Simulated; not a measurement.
Computed with DFT PBE, scalar-relativistic, plane waves, PAW. All cells share a 420 eV cutoff and Γ-centred k meshes spaced about 0.3 Å⁻¹ or finer (0.25 for metals, 2π included). These runs have no spin polarisation.

These are static total energies at zero pressure.

Two relaxed structures of Ti₅Si₂S:

A.

Space group I4/mmm (No. 139). a = 7.088 Å, b = 7.088 Å, c = 5.147 Å, α = 90.00°, β = 90.00°, γ = 90.00°
| atom | site | symmetry | x | y | z |
| --- | --- | --- | --- | --- | --- |
| Ti | 8h | m.2m | 0.7257 | 0.7257 | 0.5000 |
| Ti | 2b | 4/mmm | 0.0000 | 0.0000 | 0.5000 |
| Si | 4d | -4m2 | 0.0000 | 0.5000 | 0.2500 |
| S | 2a | 4/mmm | 0.0000 | 0.0000 | 0.0000 |

B.

Space group P4/mmm (No. 123). a = 4.014 Å, b = 4.014 Å, c = 7.613 Å, α = 90.00°, β = 90.00°, γ = 90.00°
```tsv
atom	site	symmetry	x	y	z
Ti	4i	2mm.	0.0000	0.5000	0.2385
Ti	1b	4/mmm	0.0000	0.0000	0.5000
Si	1d	4/mmm	0.5000	0.5000	0.5000
Si	1c	4/mmm	0.5000	0.5000	0.0000
S	1a	4/mmm	0.0000	0.0000	0.0000
```

Task: Which is lower in energy, and by how much?

Result: B is lower, by 59 meV/atom. A has space group I4/mmm (No. 139), 16.2 Å³/atom and no gap on its mesh; B has space group P4/mmm (No. 123), 15.3 Å³/atom and no gap. Counting S or Si atoms around Ti (for each partner element, those within 1.25 times its shortest distance or 1.15 times the sum of covalent radii, where it is the nearest in units of that sum or under 1.3; a plus sign parts groups by distance over the sum of covalent radii; a slash parts the counts of unlike sites), A has Ti 2/1+4 and B has Ti 4/6. The denser one is the lower, and pressure would at first widen the difference. Both come from trial cells of a structure search, whose lowest cell (P4/mmm, 15.2 Å³/atom) lies 137 meV/atom below the lower of the two.

Trial moments fell under 0.15 μB along the way in I4/mmm and P4/mmm; another start might hold them. Cells relaxed within their symmetry can be saddle points. Some types were kept out of the candidates beforehand, so the set may lack a known form.

Time and hardware: 5 of the runs behind this (PBE cell relaxation; inputs of 8 atoms) took 2.5 to 3.2 min of wall time each (median 2.9 min), on one thread of Arm Neoverse N1. Launch command: `dft run input.yaml --threads 1 --pin off --max-ram 2560MiB --backend cpu --events-out ev --progress --plain --runs-dir out`. The hosts were shared, and the program was a development build.
